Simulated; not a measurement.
# Cs$_{2}$NiO$_{2}$, a cell with some sites substituted

```xyz
5
Lattice="0.0184 4.3494 -0.0692 4.3823 0.0184 -0.0292 2.2464 2.2931 -6.8777" Properties=species:S:1:pos:R:3 pbc="T T T"
Cs    2.3421    2.1833   -2.1876
Cs    4.3483    4.4771   -4.8737
O     2.2442    2.2005   -5.0092
O     4.4422    4.3392   -1.8451
Ni    2.3297    6.5992   -6.8297
```

The numbers come from plane-wave PAW DFT: PBEsol, spin-orbit coupling, 420 eV, 5×4×3 (shifted by 0.5, 0, 0.5 steps) k points, fermi-dirac occupations (width 0.0222 eV). Nothing was relaxed.

Magnetic state (reached from a saved solution, and it need not be the lowest): Ni5 along (0.69, 0.72, 0.02).

Task: Which orbitals make up the band edges?

Result: Within 0.7 eV of the edges, the states project mainly on Ni d (63 %) and O p (28 %) below the gap and on Ni d (56 %) and O p (41 %) above it.

Task: Metal or insulator? Give the gap.

Result: The gap on the k mesh is 0.89 eV; the mesh may miss the band edges, so the true gap of this level can be smaller.

Task: Which atom feels the largest force, and which way?

Result: The largest is on O4: 3.17 eV/Å, components (0.14, 0.00, 3.17). It makes 2° with the line to a nearest neighbour, Ni5 at 1.86 Å, pointing towards it.

Task: How large are the moments?

Result: Ni5 1.23 μB of spin moment in small spheres round the atoms, which read low; net size 1.99 μB a cell.

Origin: a cell with some sites substituted, so it need not be a known compound. Caveats: an odd or shifted mesh can miss the band edges, so this level's true gap may be smaller; atoms or cell far from equilibrium; gaps of Fe, Co and Ni magnets come out low on these datasets; the SCF threshold is loose for a stress.

The run behind this (5 atoms in its input) took 78 s of wall time on 2 threads (processor not recorded). Command: `dft run input.yaml --threads 2 --pin off --max-ram 5120MiB --backend cpu --events-out ev --progress --plain --runs-dir out`. The program was a development build.
